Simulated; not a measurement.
Level of theory: DFT PBE, scalar-relativistic, plane waves, PAW. All cells share a 420 eV cutoff and Γ-centred k meshes spaced at most about 0.3 Å⁻¹ (about 0.25 or finer for metals, 2π included). No spin polarisation.

Temperature and zero-point effects are left out.

Two forms of AlSi5 were relaxed alike.

A.

```yaml
crystal:
  lattice:
    - [4.81011, 0.00000, 0.00000]
    - [0.00000, 4.93395, 0.00000]
    - [0.00000, 0.00000, 8.01776]
  atoms:
    - { symbol: Al, position: [0.75000, 0.00000, 0.72737] }
    - { symbol: Al, position: [0.25000, 0.00000, 0.27263] }
    - { symbol: Si, position: [0.75000, 0.00000, 0.39432] }
    - { symbol: Si, position: [0.25000, 0.00000, 0.93422] }
    - { symbol: Si, position: [0.25000, 0.00000, 0.60568] }
    - { symbol: Si, position: [0.75000, 0.00000, 0.06578] }
    - { symbol: Si, position: [0.25000, 0.50000, 0.54445] }
    - { symbol: Si, position: [0.75000, 0.50000, 0.12201] }
    - { symbol: Si, position: [0.75000, 0.50000, 0.45555] }
    - { symbol: Si, position: [0.75000, 0.50000, 0.79221] }
    - { symbol: Si, position: [0.25000, 0.50000, 0.20779] }
    - { symbol: Si, position: [0.25000, 0.50000, 0.87799] }
```

B.

```yaml
crystal:
  lattice:
    - [4.99222, 0.00000, 0.00000]
    - [-2.49611, 4.32339, 0.00000]
    - [0.00000, 0.00000, 4.48879]
  atoms:
    - { symbol: Al, position: [0.00000, 0.00000, 0.00000] }
    - { symbol: Si, position: [0.50000, 0.50000, 0.50000] }
    - { symbol: Si, position: [0.66667, 0.33333, 0.00000] }
    - { symbol: Si, position: [0.00000, 0.50000, 0.50000] }
    - { symbol: Si, position: [0.33333, 0.66667, 0.00000] }
    - { symbol: Si, position: [0.50000, 0.00000, 0.50000] }
```

Question: Which is lower in energy, and by how much?

Answer: A is lower, by 239 meV/atom. A has space group Pmma (No. 51), 15.9 Å³/atom and no gap on its mesh; B has the CaCu5 type, space group P6/mmm (No. 191), 16.1 Å³/atom and no gap. Counting Si atoms around Al (those within 1.25 times the shortest such distance or 1.15 times the sum of covalent radii; a plus sign parts nearer from farther groups; the shortest distance is added where it is long for a bond), A has Al 8 and B has Al 6+12 from 2.9 Å. A holds Si–Si bonds in all directions (shortest 2.50 Å); B holds Si–Si nets (shortest 2.50 Å). Even the lower one lies +0.28 eV/atom against the reference forms of the elements (uncorrected), so neither is stable at this level. Origin: A, invented, then shaken at random and relaxed again; B, invented. Shaken at random and relaxed again, B falls into A, 239 meV/atom lower, so it is a saddle point or a shallow minimum.

Cells without such a test can be saddle points.
